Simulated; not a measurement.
**LaHg under several functionals and dispersion corrections (calculated)**

Starting cell:

```
La Hg
1.0
     3.83700    0.00000    0.00000
     0.00000    3.83700    0.00000
     0.00000    0.00000    3.83700
La Hg
1 1
Cartesian
  0.0000 0.0000 0.0000
  1.9185 1.9185 1.9185
```

Plane waves and PAW, scalar-relativistic (no spin–orbit coupling), 8×8×8 k-mesh. No spin polarisation. In the setting of the table the starting cell (space group Pm-3m) has 3.837 × 3.837 × 3.837 Å. Each functional was followed to zero pressure by scaling the cell, shape and atoms held, then fitted over four more volumes within ±4 % of it.

**Question.** What cell, stiffness and gap does each give?

**Answer.** 
```tsv
functional	V0 (Å³/atom)	cell	B0 (GPa)	B′ from the pressures	gap on the mesh	cutoff (eV)
LDA	27.38	3.798 × 3.798 × 3.798 Å	63	4.3	zero (metallic on this mesh)	420
PBEsol	28.31	3.842 × 3.842 × 3.842 Å	58	4.3	zero (metallic on this mesh)	420
BLYP + D3(BJ)	28.84	3.863 × 3.863 × 3.863 Å	57	4.2	zero (metallic on this mesh)	420
r2SCAN + D3(BJ)-ATM	29.18	3.879 × 3.879 × 3.879 Å	60	4.7	zero (metallic on this mesh)	500
RPBE + D4	29.22	3.881 × 3.881 × 3.881 Å	52	4.2	zero (metallic on this mesh)	420
```

The volumes span 6.7 %, from LDA to RPBE + D4. The stiffness doesn't follow the volume steadily: stiffest LDA (63 GPa at 27.38 Å³/atom), softest RPBE + D4 (52 GPa at 29.22 Å³/atom), yet r2SCAN + D3(BJ)-ATM is stiffer than BLYP + D3(BJ) in a larger cell (60 against 57 GPa).

Caveats: the cell was built on a prototype listed for this compound, which may not be its ambient form.

Points behind the fit for LDA:

```csv
V (Å³/atom),E − Emin (meV/atom),P (GPa)
26.298,9.13,2.84
26.846,2.14,1.34
27.394,0.00,0.00
27.942,2.19,-1.21
28.490,8.26,-2.30
```

Run times: 30 of the runs behind this (inputs of 2 atoms) needed 0.79 to 2.1 s of wall time each (median 0.88 s), on 4 threads of Arm Neoverse V1. Among them: LDA single point (6 runs), 0.79 to 0.82 s each; PBEsol single point (6 runs), 0.82 to 0.84 s each. Launch command: `dft run input.yaml --threads 4 --pin off --max-ram 6144MiB --backend cpu --events-out ev --progress --plain --runs-dir out`. This isn't a like-for-like benchmark. The hosts were shared with other jobs. The program was a development build.
